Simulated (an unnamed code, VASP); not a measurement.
**TiSi: VASP beside the unnamed code**

```xyz
2
Lattice="4.2420 0.0000 0.0000 -2.1210 3.6737 0.0000 0.0000 0.0000 23.8000" Properties=species:S:1:pos:R:3 pbc="T T T"
Ti    0.0000    0.0000    7.0000
Si    0.0000    2.4491    7.0000
```

Change from the starting cell: species swapped into a sheet of the CuBi type.

Alike in both runs: functional PBE; k mesh 12 × 12 × 1; occupations gaussian, width 0.02 eV; no spin polarisation.

The unnamed code relaxed the structure, and its values are those at the end. VASP's run is a single point on that final structure, the one shown.

```csv
,VASP,unnamed code
version,VASP 6.6.1,unnamed code
potentials or method,"VASP PAW PBE potentials, release 64 (Ti_sv, Si)","scalar-relativistic, plane waves, PAW"
plane-wave cutoff (eV),520,420
valence electrons in the cell,16,16
```

VASP gave:

| Quantity | Value |
| --- | --- |
| gap on the k mesh at the Fermi level (eV) | 0.38 |
| least direct gap on the mesh (eV) | 0.69 |

Problem. Which values does the unnamed code return?

Solution. gap on the k mesh at the Fermi level (eV): 0.40; least direct gap on the mesh (eV): 0.71.

Cost of the runs:

|  | VASP | unnamed code |
| --- | --- | --- |
| wall time | not given | 33 s |
| run on | 1 core | 1 thread |
| processor | Intel Xeon Platinum 8259CL (Skylake/Cascade Lake) | Arm Neoverse V1 |
| launch command | `mpirun -np 1 vasp_std > vasp.out` | `dft run input.yaml --threads 1 --pin off --max-ram 2048MiB --backend cpu --events-out ev --progress --plain --runs-dir out` |

Each time is that of a single run on a host shared with other jobs, which can slow it. The unnamed code's time covers its whole relaxation, of 3 steps. The unnamed code was a development build.
